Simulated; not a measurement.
# The perfect armchair MoS2 nanoribbon (N = 6, bare edges), part 2 of 4

Wanted: the relaxed geometry and the bands of the armchair MoS2 nanoribbon (N = 6, bare edges).

DFT PBE, plane waves, PAW; relaxation of a wire's period (the session's first sound run).

So far. Step 2 (The relaxed wire): The cell's length comes to 5.448 Å with no moment.

### 3. The perfect wire

This step: DFT PBE, plane waves, PAW; bands of a perfect wire.

At the relaxed period the bands are computed along the axis; those that cross an energy going forward count the channels that a perfect wire would open there.

Contents of input.yaml:

```yaml
crystal:
  lattice:
    - [14.95, 0.0, 0.0]
    - [0.0, 10.12, 0.0]
    - [0.0, 0.0, 5.4482889514]
  atoms:
    - { symbol: Mo, position: [0.245662756, 0.5, 0.019725373] }
    - { symbol: Mo, position: [0.446465553, 0.5, 0.994487768] }
    - { symbol: Mo, position: [0.665673032, 0.5, 0.008892196] }
    - { symbol: S, position: [0.227662899, 0.653541259, 0.324521782] }
    - { symbol: S, position: [0.227662899, 0.346458741, 0.324521782] }
    - { symbol: S, position: [0.443791159, 0.651805857, 0.334716018] }
    - { symbol: S, position: [0.443791159, 0.348194143, 0.334716018] }
    - { symbol: S, position: [0.65849148, 0.658445036, 0.329209531] }
    - { symbol: S, position: [0.65849148, 0.341554964, 0.329209531] }
    - { symbol: Mo, position: [0.334326968, 0.5, 0.508892196] }
    - { symbol: Mo, position: [0.553534447, 0.5, 0.494487768] }
    - { symbol: Mo, position: [0.754337244, 0.5, 0.519725373] }
    - { symbol: S, position: [0.34150852, 0.658445036, 0.829209531] }
    - { symbol: S, position: [0.34150852, 0.341554964, 0.829209531] }
    - { symbol: S, position: [0.556208841, 0.651805857, 0.834716018] }
    - { symbol: S, position: [0.556208841, 0.348194143, 0.834716018] }
    - { symbol: S, position: [0.772337101, 0.653541259, 0.824521782] }
    - { symbol: S, position: [0.772337101, 0.346458741, 0.824521782] }
kpoints:
  mp_grid: { grid: [1, 1, 15] }
  band_path: { path: ["Γ", Z], npoints: 50 }
scf:
  occupations: { method: fermi_dirac, width: 0.05 }
hamiltonian:
  xc: pbe
output:
  dos: { e_range: [-5, 4] }
  write_potential: true
  write_density: true
  volumetric_format: npy
  elf: true
```

On the command line:

```bash
> dft run input.yaml --threads 8 --pin off --max-ram 16384MiB --backend cpu --events-out ev --progress --plain --runs-dir out
```

Numbers of over 12 decimals in the logs are rounded to 6 here.

What it wrote:

```text
[...]
Crystal: 18 atoms, lattice volume = 824.293 Å³
Basis set: ecut = 420 eV, 16067 PW (Γ)
Bands: 96, of which v1, the nominal top of the filled ones, is band 78 counted from 1 (77 counted from 0)
Symmetry: 4 space group operations
[...]
k-points: 8 of 15 (time reversal used)
[...]
SCF iter   1: F=—  HF=-40569.136267 eV  |F-HF|=—  |Δ(HF+E_count)|=         —  Δρ=9.24e-3  dr2=8.95e-1  ethr=1.77e-3  ⟨swp⟩=7.9  Hψ=3367  notcnv=0  defer=7
[...]
SCF iter  11: F=-40569.043865 eV  HF=-40569.043865 eV  |F-HF|=1.98e-8  |Δ(HF+E_count)|=   1.31e-7  Δρ=1.51e-6  dr2=4.14e-8  ethr=6.41e-11  ⟨swp⟩=9.1  Hψ=2835  notcnv=0
SCF 1 converged in 11 iterations: F = -40569.043865 eV  dr2 = 4.14e-8
[...]
NSCF: frozen V_eff on 51 k-points
WARN: The output density's exchange-correlation potential varies sharply where the density is thin. Do not read a vacuum level from v_tot or v_xc, or from such a field of the output density. On a cell that repeats whose density bears no net charge and no dipole along the vacuum's axis use v_es (v_loc + v_h of the components); under efield.dipole_correction with no amplitude use v_es + v_field, which holds any externa [...]
SCF converged after 11 iterations
Free energy (F): -40569.043865 eV
[...]
Internal energy: -40569.037719 eV  (E = F + TS)
E sigma→0 (E₀):  -40569.040792 eV
Entropy (-TS):   -0.006146 eV (-0.341 meV/atom)
Fermi energy:    1.033182 eV
[...]
--- Band table (eV; the first three rows and the last of 8) ---
  k-point 0: bands = [... 74 lower, 0.4413, 0.5408, 0.6447, 0.8309, 1.3006, 1.3277, 1.3612, 1.4198, ... 14 higher]
  k-point 1: bands = [... 74 lower, 0.4407, 0.5471, 0.6350, 0.8209, 1.3205, 1.3248, 1.3786, 1.4244, ... 14 higher]
  k-point 2: bands = [... 74 lower, 0.4412, 0.5660, 0.6088, 0.7880, 1.3034, 1.3945, 1.4334, 1.4359, ... 14 higher]
  k-point 7: bands = [... 74 lower, 0.5146, 0.5465, 0.5857, 0.5924, 1.3996, 1.4331, 1.8467, 1.8780, ... 14 higher]
```

Elapsed: 47 s, on 8 threads of Arm Neoverse V2, shared host; peak memory 4.8 GiB.

This step gave:

| Quantity | Value |
| --- | --- |
| energy at zero smearing | -40569.0408 eV |
| band gap | 0.4568 eV |

The electronic bands at the labelled points (eV, zero at the Fermi level):

```csv
point,band 75,band 76,band 77,band 78,band 79,band 80,band 81,band 82
Γ,-0.59,-0.49,-0.39,-0.20,0.27,0.29,0.33,0.39
halfway,-0.58,-0.47,-0.43,-0.34,0.26,0.43,0.55,0.57
Z,-0.50,-0.50,-0.44,-0.44,0.38,0.38,0.84,0.84
```

Electrostatic potential energy in the cb plane at fractional x = 0.334, with atoms of Mo and S within 0.2 Å of it. With pseudopotentials it is smooth inside the atoms' cores, unlike the true potential.

Ten even steps from '_' (-41 eV) to '@' (7 eV), each cell a mean:
```
@@@@@@@@@@@@@@@@@@@@@@@@@@@@@@
@@@@@@@@@@@@@@@@@@@@@@@@@@@@@@
@@@@@@@@@@@@@@@@@@@@@@@@@@@@@@
@@@@@@@@@@@@@@@@@@@@@@@@@@@@@@
@@@@@@@@@@@@@@@@@@@@@@@@@@@@@@
@@@@@@@@@@@@@@@@@@@@@@%%%%%%@@
%%@@@@@@@@@@@@@@@@@@##==::--**
%%@@@@@@@@@@@@@@@@%%++..::..::
%%@@@@@@@@@@%%%%%%%%++......--
%%@@@@@@@@%%**++++**##==::--**
%%%%@@@@%%++..____::**######%%
%%%%@@@@##--________==%%%%%%%%
%%%%@@@@%%==________++%%%%%%%%
%%@@@@@@%%##--....==##**++**##
%%@@@@@@@@%%%%######**::....==
##@@@@@@@@@@@@@@@@%%==..::..::
%%@@@@@@@@@@@@@@@@@@**::....==
@@@@@@@@@@@@@@@@@@@@%%**++**%%
@@@@@@@@@@@@@@@@@@@@@@@@@@@@@@
@@@@@@@@@@@@@@@@@@@@@@@@@@@@@@
@@@@@@@@@@@@@@@@@@@@@@@@@@@@@@
@@@@@@@@@@@@@@@@@@@@@@@@@@@@@@
@@@@@@@@@@@@@@@@@@@@@@@@@@@@@@
@@@@@@@@@@@@@@@@@@@@@@@@@@@@@@
```
Columns run along c (5.4 Å; values clipped at the 3rd and 97th percentile), rows up along b (10.1 Å). Atoms in or near the plane, at fractional coordinates: Mo at (0.51, 0.50), S at (0.83, 0.66), S at (0.83, 0.34).

Valence density in the cb plane at fractional x = 0.334, with atoms of Mo and S within 0.2 Å of it. It is the smooth field of the valence electrons, not physical close to the nuclei.

Values in e/Å³, 24 rows by 15 columns, each cell a mean:
```
0.0 0.0 0.0 0.0 0.0 0.0 0.0 0.0 0.0 0.0 0.0 0.0 0.0 0.0 0.0
0.0 0.0 0.0 0.0 0.0 0.0 0.0 0.0 0.0 0.0 0.0 0.0 0.0 0.0 0.0
0.0 0.0 0.0 0.0 0.0 0.0 0.0 0.0 0.0 0.0 0.0 0.0 0.0 0.0 0.0
0.0 0.0 0.0 0.0 0.0 0.0 0.0 0.0 0.0 0.0 0.0 0.0 0.0 0.0 0.0
0.0 0.0 0.0 0.0 0.0 0.0 0.0 0.0 0.0 0.0 0.0 0.1 0.1 0.1 0.1
0.1 0.0 0.0 0.0 0.0 0.0 0.0 0.0 0.0 0.1 0.2 0.3 0.4 0.4 0.2
0.2 0.1 0.0 0.0 0.1 0.1 0.1 0.1 0.1 0.2 0.4 0.9 1.1 1.0 0.6
0.4 0.1 0.1 0.1 0.1 0.1 0.1 0.1 0.1 0.3 0.8 1.0 0.6 0.9 0.9
0.4 0.2 0.1 0.1 0.1 0.2 0.2 0.2 0.3 0.4 0.9 1.1 0.6 0.9 1.0
0.4 0.2 0.1 0.1 0.2 0.3 0.5 0.9 0.9 0.7 0.7 1.0 1.0 1.0 0.7
0.3 0.2 0.2 0.2 0.2 0.6 2.3 4.3 4.0 1.9 0.7 0.5 0.5 0.5 0.4
0.3 0.3 0.2 0.2 0.3 1.2 4.4 6.4 6.3 3.6 0.9 0.3 0.3 0.3 0.3
0.3 0.3 0.2 0.2 0.3 1.0 3.6 5.9 5.6 3.0 0.8 0.4 0.3 0.3 0.3
0.3 0.2 0.1 0.1 0.2 0.4 1.2 2.4 2.2 1.1 0.7 0.7 0.8 0.7 0.6
0.4 0.2 0.1 0.1 0.1 0.2 0.3 0.4 0.4 0.5 0.8 1.1 1.0 1.0 0.9
0.4 0.2 0.1 0.1 0.1 0.1 0.2 0.2 0.2 0.4 0.9 1.0 0.4 0.7 1.0
0.3 0.1 0.1 0.1 0.1 0.1 0.1 0.1 0.1 0.2 0.6 1.0 1.0 1.1 0.8
0.2 0.1 0.0 0.0 0.0 0.0 0.0 0.0 0.0 0.1 0.3 0.6 0.8 0.7 0.4
0.1 0.0 0.0 0.0 0.0 0.0 0.0 0.0 0.0 0.0 0.1 0.2 0.2 0.2 0.1
0.0 0.0 0.0 0.0 0.0 0.0 0.0 0.0 0.0 0.0 0.0 0.0 0.0 0.0 0.0
0.0 0.0 0.0 0.0 0.0 0.0 0.0 0.0 0.0 0.0 0.0 0.0 0.0 0.0 0.0
0.0 0.0 0.0 0.0 0.0 0.0 0.0 0.0 0.0 0.0 0.0 0.0 0.0 0.0 0.0
0.0 0.0 0.0 0.0 0.0 0.0 0.0 0.0 0.0 0.0 0.0 0.0 0.0 0.0 0.0
0.0 0.0 0.0 0.0 0.0 0.0 0.0 0.0 0.0 0.0 0.0 0.0 0.0 0.0 0.0
```
Columns run along c (5.4 Å), rows up along b (10.1 Å). Atoms in or near the plane, at fractional coordinates: Mo at (0.51, 0.50), S at (0.83, 0.66), S at (0.83, 0.34).

ELF in the cb plane at fractional x = 0.334, with atoms of Mo and S within 0.2 Å of it. It is the smooth field of the valence electrons, not physical close to the nuclei.

Ten even steps from '0' (0.00) to '9' (0.93), each cell a mean:
```
000000000000000
000000000000000
000000000001221
000000000024553
200000000157886
500000000379998
610000001589999
720011112686248
720011112686138
621111233478778
432212677535555
344424755731222
333323767633333
422111466457776
621111122587468
720011112685027
720001101588678
610000000489999
400000000268998
100000000036775
000000000013432
000000000000110
000000000000000
000000000000000
```
Columns run along c (5.4 Å), rows up along b (10.1 Å). Atoms in or near the plane, at fractional coordinates: Mo at (0.51, 0.50), S at (0.83, 0.66), S at (0.83, 0.34).

The gap is 0.457 eV, with spin left out.

### 4. Levels at the same atoms, k-mesh 1×1×12

This step: DFT LDA, plane waves, PAW; bands of a perfect wire at the PBE geometry.

The atoms stay at the PBE geometry and the functional changes. At fixed atoms LDA and the gradient-corrected functionals usually give like bands; this run checks that. Against the first PBE run of this kind, the mesh along the wire has 12 points against 15.

input.yaml: that of step 3 with these lines changed.

```diff
@@ -25,3 +25,3 @@
 kpoints:
-  mp_grid: { grid: [1, 1, 15] }
+  mp_grid: { grid: [1, 1, 12] }
   band_path: { path: ["Γ", Z], npoints: 50 }
@@ -30,8 +30,2 @@
 hamiltonian:
-  xc: pbe
-output:
-  dos: { e_range: [-5, 4] }
-  write_potential: true
-  write_density: true
-  volumetric_format: npy
-  elf: true
+  xc: lda
```

What it wrote:

```text
[...]
Crystal: 18 atoms, lattice volume = 824.293 Å³
Basis set: ecut = 420 eV, 16067 PW (Γ)
Bands: 96, of which v1, the nominal top of the filled ones, is band 78 counted from 1 (77 counted from 0)
Symmetry: 4 space group operations
[...]
k-points: 7 of 12 (time reversal used)
[...]
SCF iter   1: F=—  HF=-39499.062193 eV  |F-HF|=—  |Δ(HF+E_count)|=         —  Δρ=9.16e-3  dr2=7.29e-1  ethr=1.77e-3  ⟨swp⟩=7.4  Hψ=2902  notcnv=0  defer=9
[...]
SCF iter  11: F=-39498.941976 eV  HF=-39498.941976 eV  |F-HF|=3.35e-9  |Δ(HF+E_count)|=   9.55e-9  Δρ=8.79e-7  dr2=1.13e-8  ethr=6.41e-11  ⟨swp⟩=2.0  Hψ=1204  notcnv=0
SCF 1 converged in 11 iterations: F = -39498.941976 eV  dr2 = 1.13e-8
[...]
SCF converged after 11 iterations
Free energy (F): -39498.941976 eV
[...]
Internal energy: -39498.931926 eV  (E = F + TS)
E sigma→0 (E₀):  -39498.936951 eV
Entropy (-TS):   -0.010050 eV (-0.558 meV/atom)
Fermi energy:    0.789731 eV
[...]
--- Band table (eV; the first three rows and the last of 7) ---
  k-point 0: bands = [... 74 lower, 0.2355, 0.3354, 0.4281, 0.6160, 1.0323, 1.0628, 1.0896, 1.1541, ... 14 higher]
  k-point 1: bands = [... 74 lower, 0.2353, 0.3459, 0.4137, 0.6014, 1.0497, 1.0711, 1.1176, 1.1594, ... 14 higher]
  k-point 2: bands = [... 74 lower, 0.2391, 0.3762, 0.3774, 0.5503, 1.0220, 1.1714, 1.1792, 1.2064, ... 14 higher]
  k-point 6: bands = [... 74 lower, 0.3266, 0.3266, 0.3761, 0.3761, 1.1423, 1.1423, 1.6231, 1.6231, ... 14 higher]
```

Wall time 43 s (8 threads); peak memory 4.6 GiB; 5.7 min of CPU time.

This step gave:

* energy at zero smearing: -39498.9370 eV
* band gap: 0.3941 eV

The electronic bands at the labelled points (eV, zero at the Fermi level):

```csv
point,band 75,band 76,band 77,band 78,band 79,band 80,band 81,band 82
Γ,-0.55,-0.45,-0.36,-0.17,0.24,0.27,0.30,0.36
halfway,-0.54,-0.44,-0.39,-0.31,0.22,0.39,0.53,0.55
Z,-0.46,-0.46,-0.41,-0.41,0.35,0.35,0.83,0.83
```

The gap is 0.394 eV, against 0.457 eV under PBE at the relaxed period.

### 5. Levels at the same atoms, k-mesh 1×1×12 (run 2)

This step: DFT PBEsol, plane waves, PAW; bands of a perfect wire at the PBE geometry.

The atoms stay at the PBE geometry and the functional changes. At fixed atoms LDA and the gradient-corrected functionals usually give like bands; this run checks that. Against the first PBE run of this kind, the mesh along the wire has 12 points against 15.

input.yaml: that of step 4 with these lines changed.

```diff
@@ -30,2 +30,2 @@
 hamiltonian:
-  xc: lda
+  xc: pbesol
```

What it wrote:

```text
[...]
Crystal: 18 atoms, lattice volume = 824.293 Å³
Basis set: ecut = 420 eV, 16067 PW (Γ)
Bands: 96, of which v1, the nominal top of the filled ones, is band 78 counted from 1 (77 counted from 0)
Symmetry: 4 space group operations
[...]
k-points: 7 of 12 (time reversal used)
[...]
--- Band table (eV; the first three rows and the last of 7) ---
  k-point 0: bands = [... 74 lower, 0.4046, 0.5057, 0.6014, 0.7923, 1.2472, 1.2630, 1.3044, 1.3563, ... 14 higher]
  k-point 1: bands = [... 74 lower, 0.4039, 0.5157, 0.5863, 0.7756, 1.2513, 1.2864, 1.3332, 1.3631, ... 14 higher]
  k-point 2: bands = [... 74 lower, 0.4060, 0.5442, 0.5489, 0.7217, 1.2276, 1.3784, 1.3943, 1.4222, ... 14 higher]
  k-point 6: bands = [... 74 lower, 0.4935, 0.4935, 0.5426, 0.5426, 1.3520, 1.3520, 1.8321, 1.8321, ... 14 higher]
[key lines of the parts left out:]
SCF converged after 12 iterations
Free energy (F): -40011.910831 eV
Fermi energy:    0.981082 eV
```

Wall time 42 s (8 threads); peak memory 4.6 GiB; 5.5 min of CPU time.

Electronic bands along the path, in eV, zero at the Fermi level:

```csv
point,band 75,band 76,band 77,band 78,band 79,band 80,band 81,band 82
Γ,-0.58,-0.48,-0.38,-0.19,0.27,0.28,0.32,0.38
halfway,-0.57,-0.46,-0.41,-0.33,0.24,0.41,0.55,0.57
Z,-0.49,-0.49,-0.44,-0.44,0.37,0.37,0.85,0.85
```

The gap is 0.427 eV, against 0.457 eV under PBE at the relaxed period.

### 6. Another level of theory, cutoff 500 eV, k-mesh 1×1×12

This step: DFT r2SCAN, plane waves, PAW; bands of a perfect wire at the PBE geometry.

The atoms stay at the PBE geometry and the functional changes. r2SCAN also reads the kinetic-energy density; it often gives larger moments and wider gaps than PBE, at a higher cost. Against the first PBE run of this kind, the cutoff is 500 eV against 420 and the mesh along the wire has 12 points against 15.

input.yaml: that of step 5 with these lines changed.

```diff
@@ -30,2 +30,2 @@
 hamiltonian:
-  xc: pbesol
+  xc: r2scan
```

What it wrote:

```text
[...]
Crystal: 18 atoms, lattice volume = 824.293 Å³
Basis set: ecut = 500 eV, 20865 PW (Γ), exchange–correlation on 480×300×160 points (64 copies of the dense FFT grid, shifted against one another)
Bands: 96, of which v1, the nominal top of the filled ones, is band 78 counted from 1 (77 counted from 0)
Symmetry: 4 space group operations
[...]
k-points: 7 of 12 (time reversal used)
[...]
--- Band table (eV; the first three rows and the last of 7) ---
  k-point 0: bands = [... 74 lower, 0.2546, 0.3509, 0.4665, 0.6464, 1.2888, 1.3380, 1.3451, 1.4330, ... 14 higher]
  k-point 1: bands = [... 74 lower, 0.2529, 0.3610, 0.4502, 0.6299, 1.3257, 1.3292, 1.3722, 1.4423, ... 14 higher]
  k-point 2: bands = [... 74 lower, 0.2530, 0.3878, 0.4122, 0.5785, 1.3132, 1.4271, 1.4556, 1.4634, ... 14 higher]
  k-point 6: bands = [... 74 lower, 0.3455, 0.3455, 0.4106, 0.4106, 1.4434, 1.4434, 1.8295, 1.8295, ... 14 higher]
[key lines of the parts left out:]
SCF converged after 12 iterations
Free energy (F): -40684.369456 eV
Fermi energy:    0.946195 eV
```

It took 69 s on 8 threads; peak memory 6.8 GiB; 9.1 min of CPU time.

The gap is 0.642 eV, against 0.457 eV under PBE at the relaxed period.

### 7. Comparing the runs

Times are for 8 threads of Arm Neoverse V2, shared host. The runs compared:

```csv
no.,level,band gap (eV),time,memory (GiB)
1,LDA,0.3941,43 s,4.6
2,PBEsol,0.4268,42 s,4.6
3,r2SCAN,0.6424,69 s,6.8
```

### 8. Two-component spinors, k-mesh 1×1×10

This step: DFT PBE, plane waves, fully relativistic PAW; bands of a perfect wire with spin-orbit coupling.

Spin-orbit coupling mixes the spins and splits bands that cross or touch without it, so it can open or close channels. Fully relativistic datasets take the place of the scalar ones. Against the first PBE run of this kind, the mesh along the wire has 10 points against 15.

input.yaml: that of step 6 with these lines changed.

```diff
@@ -25,3 +25,3 @@
 kpoints:
-  mp_grid: { grid: [1, 1, 12] }
+  mp_grid: { grid: [1, 1, 10] }
   band_path: { path: ["Γ", Z], npoints: 50 }
@@ -30,2 +30,6 @@
 hamiltonian:
-  xc: r2scan
+  xc: pbe
+  pseudopotentials: { kind: paw_fr }
+magnetization:
+  noncollinear: true
+  spin_orbit: true
```

What it wrote:

```text
[...]
non-collinear run that drives no moment, with spin-orbit: no starting moment large enough to seed its density (crystal.atoms[].spin), no starting occupations that ask for one, no magnetisation constraint and no magnetic field, so the semilocal B_xc is pinned to zero
Crystal: 18 atoms, lattice volume = 824.293 Å³
Basis set: ecut = 420 eV, 16067 PW (Γ)
[...]
k-point 0: bands = [... 152 lower, 0.6467, 0.6467, 0.8338, 0.8338, 1.3026, 1.3026, 1.3244, 1.3244, ... 32 higher]
  k-point 1: bands = [... 152 lower, 0.6255, 0.6255, 0.8099, 0.8099, 1.3103, 1.3103, 1.3526, 1.3526, ... 32 higher]
  k-point 2: bands = [... 152 lower, 0.5953, 0.5953, 0.7363, 0.7363, 1.2895, 1.2895, 1.4420, 1.4420, ... 32 higher]
  k-point 5: bands = [... 152 lower, 0.5928, 0.5928, 0.5928, 0.5928, 1.4155, 1.4155, 1.4155, 1.4155, ... 32 higher]
[key lines of the parts left out:]
SCF converged after 14 iterations
Magnetization: |M| = 0.0000 μB,  M = (+0.0000, +0.0000, +0.0000) μB
Free energy (F): -40576.126004 eV
Fermi energy:    1.034347 eV
```

Wall time 8.6 min (8 threads); peak memory 15 GiB.

Numbers from this step:

```
energy at zero smearing : -40576.1229 eV
band gap                : 0.4544 eV
```

Electronic bands along the path, in eV, zero at the Fermi level; v1 is the highest filled band, c1 the lowest empty one:

```csv
point,v4,v3,v2,v1,c1,c2,c3,c4
Γ,-0.39,-0.39,-0.20,-0.20,0.27,0.27,0.29,0.29
halfway,-0.43,-0.43,-0.34,-0.34,0.26,0.26,0.42,0.42
Z,-0.44,-0.44,-0.44,-0.44,0.38,0.38,0.38,0.38
```

The gap is 0.454 eV, against 0.457 eV under PBE at the relaxed period, with no moment.

[end of part 2 of 4]

[Logs are printed without paths, hosts, clocks, repeated set-up lines and the standing remarks that a program may print on its own settings, such as how far it seeks lower states.]

[Hosts, paths, dates, database ids (printed as entryN), source tags and the programs' standing remarks are cut or masked in the printed files.]
